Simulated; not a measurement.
## Li2C: rattling a relaxed structure

Computed with DFT PBE, scalar-relativistic, plane waves, PAW. Settings: cutoff 420 eV, Γ-centred mesh 16×16×16 on the computed 3-atom cell, Gaussian smearing of 0.10 eV; collinear spin from starting moments 0 0 1.17 μB.

The cell below (3 atoms, Fm-3m (No. 225)) is relaxed within its symmetry. It is a trial structure, and others of Li2C can lie lower.

```
CELL_PARAMETERS angstrom
0.00000 2.58658 2.58658
2.58658 0.00000 2.58658
2.58658 2.58658 0.00000
ATOMIC_POSITIONS crystal
Li 0.25000 0.25000 0.25000
Li 0.75000 0.75000 0.75000
C 0.00000 0.00000 0.00000
```

For the test a repeat of it with 6 atoms was strained at random by about 1.5 %, the atoms were moved at random (σ = 0.15 Å), and all was relaxed without symmetry on a coarse k mesh with 0.1 eV smearing.

For metals, differences of a few meV/atom aren't resolved.

Question: Does it come back?

Answer: It returns to Fm-3m (No. 225), within 1 meV/atom of the start's energy. So it is a local minimum, stable against the distortions that fit this cell and this draw; softer or longer ones aren't excluded.

Cost: 3 runs of about 8.4 core-minutes in all, on Arm Neoverse V1 (shared hosts).